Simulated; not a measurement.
Method: DFT PBE, scalar-relativistic, plane waves, PAW. Settings: cutoff 420 eV, Γ-centred meshes spaced at most about 0.3 Å⁻¹, and about 0.25 Å⁻¹ or finer for metals (2π included), Gaussian smearing. No spin polarisation.

Each guess is relaxed in cell and atoms at zero pressure, on a coarse mesh first where it starts far from rest and then on a converged one. The steps can't lower the symmetry of the start, but it can rise. Energies are static (0 K, no zero-point motion).

Two unrelaxed guesses for PtWSe4:

A.

```
Pt W Se
1.0
    -2.94625    2.94625    4.02060
     2.94625   -2.94625    4.02060
     2.94625    2.94625   -4.02060
Pt W Se
1 1 4
Direct
  0.50000 0.50000 0.00000
  0.00000 0.00000 0.00000
  0.70457 0.70457 0.66266
  0.95809 0.29543 0.00000
  0.04191 0.04191 0.33734
  0.29543 0.95809 0.00000
```

B.

```
Pt W Se
1.0
     0.00000    4.18647    4.18647
     4.18647    0.00000    4.18647
     4.18647    4.18647    0.00000
Pt W Se
1 1 4
Cartesian
  2.0932 2.0932 2.0932
  0.0000 0.0000 0.0000
  5.2444 3.1285 3.1285
  5.2444 5.2444 5.2444
  3.1285 3.1285 5.2444
  3.1285 5.2444 3.1285
```

Problem. Do they relax into the same structure? If not, which is lower?

Solution. No. A ends lower, by 1.45 eV/atom. A: I-42m at 23.3 Å³/atom → I-42m at 30.2 Å³/atom; B: F-43m at 24.5 Å³/atom → F-43m at 19.0 Å³/atom. Counting Se atoms around Pt and W (those within 1.25 times the shortest such distance or 1.15 times the sum of covalent radii, 1.27 where that leaves under three; the shortest distance is added where it exceeds 1.18 times the sum of covalent radii), the end of A has Pt 4, W 4 and the end of B has Pt 12 from 3.2 Å, W 12. End of A. Conventional cell: a = 5.446 Å, c = 12.198 Å. Around Pt lie 4 Se at 2.47 Å; around W lie 4 Se at 2.35 Å; Se has 1 W at 2.35 Å and 1 Pt at 2.47 Å. End of B. Conventional cell: a = 7.690 Å. Pt is surrounded by 12 Se at 3.19 Å and 4 W at 3.33 Å; W is surrounded by 12 Se at 3.19 Å and 4 Pt at 3.33 Å; around Se lie 6 Se at 2.71–2.72 Å, 3 Pt at 3.19 Å and 3 W at 3.19 Å.

Ends held by symmetry can be saddle points. No dispersion correction is applied, so the spacing and binding between layers, chains or molecules are poorly described (I-42m), and this can change margins and order among such cells. These runs have no spin–orbit coupling, which can matter for Pt and W.
